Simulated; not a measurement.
Input

```yaml
crystal:
  lattice:
    - [2.7426891539, 0.0, 0.0]
    - [-1.3713445769, 2.3752384819, 0.0]
    - [0.0, 0.0, 8.8041800882]
  atoms:
    - { symbol: Os, position: [1.0, 1.0, 0.0] }
    - { symbol: Os, position: [1.0, 0.0, 0.5] }
    - { symbol: Os, position: [0.3333333333, 0.6666666667, 0.25] }
    - { symbol: Os, position: [0.6666666667, 0.3333333333, 0.75] }
hamiltonian:
  xc: pbe
  pseudopotentials:
    kind: paw
    paw:
      Os: "pseudopotentials/Os.paw"
basis:
  ecutwfc: 420
  fft_grid_basis: typed
kpoints:
  mp_grid: { grid: [17, 17, 5], shift: [0, 0, 0] }
magnetization:
  spin_polarized: false
scf:
  occupations: { method: fermi_dirac, width: 0.1 }
```

Terminal output

```
Engine: dft, x86_64-unknown-linux-gnu
Pseudopotentials: kind: paw
Pseudopotential: Os, paw, valence charge 16, recommended cutoff 420 eV (normal) 
Functional definition: PBE
  parameter kappa = 0.804
  parameter beta = 0.06672455060314922
  exchange = pbe_x(kappa = kappa, mu = beta*pi^2/3)
  correlation = pbe_c(beta = beta)
Crystal: 4 atoms, lattice volume = 57.355 Å³
Basis set: ecut = 420 eV, 1127 PW (Γ)
Bands: 39, of which v1, the nominal top of the filled ones, is band 32 counted from 1 (31 counted from 0)
Symmetry: 24 space group operations
Space group: P63/mmc (ITA 194), of the structure as read, at distance tolerance 3.9e-5 Å
k-points: 99 of 1445
Non-local potential: Os, projectors of the file, l = 0: 3, l = 1: 2, l = 2: 2, l = 3: 1
PAW form: soft (Blöchl's): semilocal exchange-correlation on the pseudo side does not see the compensation charge
PAW one-centre angular grid: Os, 590 points (default); XC on 64 Gauss nodes
Initial density: superposition of atomic densities (neutral atoms: chi_scale 0, normalization atom), corrected by the library's trained network
Initial wavefunctions: pseudopotential atomic-orbital guess
Functional: x = pbe(κ = 0.804, μ = 0.2195149727645171), c = pbe(β = 0.06672455060314922)
SCF iter   1: F=—  HF=-45537.828829 eV  |F-HF|=—  |Δ(HF+E_count)|=         —  Δρ=8.54e-3  dr2=2.08e-2  ethr=1.77e-3  ⟨swp⟩=5.5  Hψ=12690  notcnv=0
SCF iter   2: F=—  HF=-45537.833770 eV  |F-HF|=—  |Δ(HF+E_count)|=   4.94e-3  Δρ=4.88e-3  dr2=6.81e-3  ethr=3.25e-5  ⟨swp⟩=1.6  Hψ=4810  notcnv=0
SCF iter   3: F=—  HF=-45537.835760 eV  |F-HF|=—  |Δ(HF+E_count)|=   1.99e-3  Δρ=3.36e-4  dr2=5.09e-5  ethr=1.06e-5  ⟨swp⟩=2.2  Hψ=5283  notcnv=0
SCF iter   4: F=—  HF=-45537.835768 eV  |F-HF|=—  |Δ(HF+E_count)|=   7.98e-6  Δρ=6.17e-5  dr2=3.80e-6  ethr=7.95e-8  ⟨swp⟩=2.0  Hψ=5466  notcnv=0
SCF iter   5: F=—  HF=-45537.835767 eV  |F-HF|=—  |Δ(HF+E_count)|=   6.65e-7  Δρ=1.95e-5  dr2=2.67e-7  ethr=5.94e-9  ⟨swp⟩=2.4  Hψ=5488  notcnv=0
SCF iter   6: F=-45537.835767 eV  HF=-45537.835767 eV  |F-HF|=1.10e-9  |Δ(HF+E_count)|=   2.83e-8  Δρ=3.26e-6  dr2=3.05e-9  ethr=1.56e-10  ⟨swp⟩=2.0  Hψ=7449  notcnv=0
SCF 1 converged in 6 iterations: F = -45537.835767 eV  dr2 = 3.05e-9
SCF converged after 6 iterations
Free energy (F): -45537.835767 eV
Harris-Foulkes:  -45537.835767 eV  (|F-HF|=1.10e-9)
Internal energy: -45537.714746 eV  (E = F + TS)
E sigma→0 (E₀):  -45537.775256 eV
Entropy (-TS):   -0.121022 eV (-30.255 meV/atom)
Fermi energy:    25.225036 eV
--- Per-component energies (eV) ---
  E_band       = -301.772085
  E_kinetic    = 2246.069378
  E_local      = -3229.151282  (includes V_loc(G=0)·N_el)
  E_nonlocal   = -8.130859
  E_hartree    = 1331.302054
  E_xc         = -1066.458324
  E_vxc        = -1135.752858  (∫ρ·V_xc dr)
  E_paw        = -36046.803848  (= ΣΔE_a)
  E_vpaw       = -837.410060  (= ΣTr[D̂ρ^β])
  E_aug_tail   = -0.000354  (compensation charges beyond the density's cutoff)
  E_ewald      = -8764.541511
  E_smearing   = -0.121022  (= −TS)
  E_closure    = -0.000000  (closes the sum)
  Σ components = -45537.835767   (vs F -45537.835767, Δ=0.00e0)
```

Run time: the run behind this (4 atoms in its input) took 10 s (wall time) on one thread (processor not recorded). The program was a development build.
